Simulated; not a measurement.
## 17O NMR of the central transition in RbMnO₄

Cell: a structure deposited in the COD whose atoms were relaxed with PBE, the cell held.

Space group Pnma (No. 62); a = 9.5411, b = 5.7392, c = 7.6363 Å.

```
site  Wyckoff  site symmetry       x       y       z
  Rb       4c            .m.  0.3156  0.2500  0.6571
  Mn       4c            .m.  0.4409  0.2500  0.1980
  O9       4c            .m.  0.5970  0.2500  0.1192
 O13       4c            .m.  0.3268  0.2500  0.0430
 O17       8d              1  0.4191  0.0211  0.3177
```

One atom of each set is listed.

All values are calculated (DFT, r2SCAN, plane waves and PAW, scalar-relativistic, 500 eV cutoff, Γ-centred 3×4×3 k-points, Fermi–Dirac smearing 0.02 eV), not measured.

17O has I = 5/2 and Q = -25.58 mb (Pyykkö 2018); at 21.1 T its Larmor frequency is ν₀ = 121.8 MHz. Only the quadrupole interaction is simulated: positions count from each site's isotropic chemical shift, and J coupling is left out, as are shift anisotropy and dipolar coupling, which fast spinning averages.

(1) What does the 17O spectrum (fast magic-angle spinning) show for each site?

Results:

(1) 

| site | first shell | C_Q (MHz) | η | P_Q (MHz) | δ_QIS (ppm) | breadth (kHz) |
| --- | --- | --- | --- | --- | --- | --- |
| O9 | 1 Mn at 1.61 Å; also 1 Rb at 2.97 Å | -3.01 | 0.09 | 3.02 | -3.68 | 0.989 |
| O13 | 1 Mn at 1.61 Å; also 3 Rb at 2.95–3.29 Å | -3.09 | 0.13 | 3.10 | -3.89 | 1.05 |
| O17 | 1 Mn at 1.61 Å; also 3 Rb at 2.98–3.07 Å | -3.35 | 0.14 | 3.36 | -4.56 | 1.24 |

δ_QIS = −(ν_Q²/30ν₀²)[I(I+1) − 3/4](1 + η²/3) × 10⁶ ppm with ν_Q = 3|C_Q|/[2I(2I−1)]; it falls as 1/B₀² in ppm, and the breadth as 1/B₀ in kHz.

At O9, O13 and O17 V_zz points along its bond to Mn (within 3°) in each case.

The largest force is 0.7 eV/Å, so the atoms aren't at the calculated equilibrium and relaxing them would move these values.

Cost: the run behind this (24 atoms in its input) took 2.7 min of wall time on one thread of Arm Neoverse V2. The command was `dft run input.yaml --threads 1 --pin off --max-ram 3072MiB --backend cpu --events-out ev --progress --plain --runs-dir out`. The host was shared, and the program was a development build.
